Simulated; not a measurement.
# Kick test of a cell of CaH₂O₂

The structure comes from a generated guess, relaxed at this level; another structure or a mixture of phases may lie lower.

Theory: DFT PBE, scalar-relativistic, plane waves, PAW. Plane waves to 420 eV, a k mesh through Γ of 8×8×1 on the computed 5-atom cell and Gaussian smearing (0.02 eV); no spin polarisation.

The cell below (5 atoms, layer group p-3m1 (No. 72)) is relaxed within its symmetry. The sheet is periodic along a and b; c holds vacuum.

```xyz
5
Lattice="3.6305 0.0000 0.0000 -1.8153 3.1446 0.0000 0.0000 0.0000 32.0824" Properties=species:S:1:pos:R:3 pbc="T T F"
Ca    3.3065    0.0000    9.5000
H    -0.3239    2.0960    7.4001
H     1.4914    1.0486   11.5999
O     1.4914    1.0484   10.6332
O    -0.3239    2.0963    8.3668
```

For the test a repeat of it with 10 atoms (edges 7.26, 3.63 Å) was strained at random (σ = 1.5 % a component), the atoms were moved at random (σ = 0.10 Å), and all was relaxed again on a coarse 2×4×1 mesh (in the run’s order of axes) with 0.10 eV smearing, with no symmetry imposed.

Question: What happens?

Answer: It returns, within 1 meV/atom of the unmoved cell on that mesh and with the same symmetry when read at 0.1 Å (P2_1/m at 0.01 Å, so small strains and shifts remain). So it is stable against the distortions that fit this cell and that this random move excites. Modes that don't fit the cell aren't tested.

Wall time of the runs, where recorded: PBE single point (10 atoms), 24 s; PBE cell relaxation (2 runs, 5 to 10 atoms), 2.2 to 3.6 min each. They ran on one thread of Arm Neoverse N1. Launch command: `dft run input.yaml --threads 1 --pin off --max-ram 2560MiB --backend cpu --events-out ev --progress --plain --runs-dir out`. Each time covers all that its run computed. The hosts were shared with other jobs. The program was a development build.
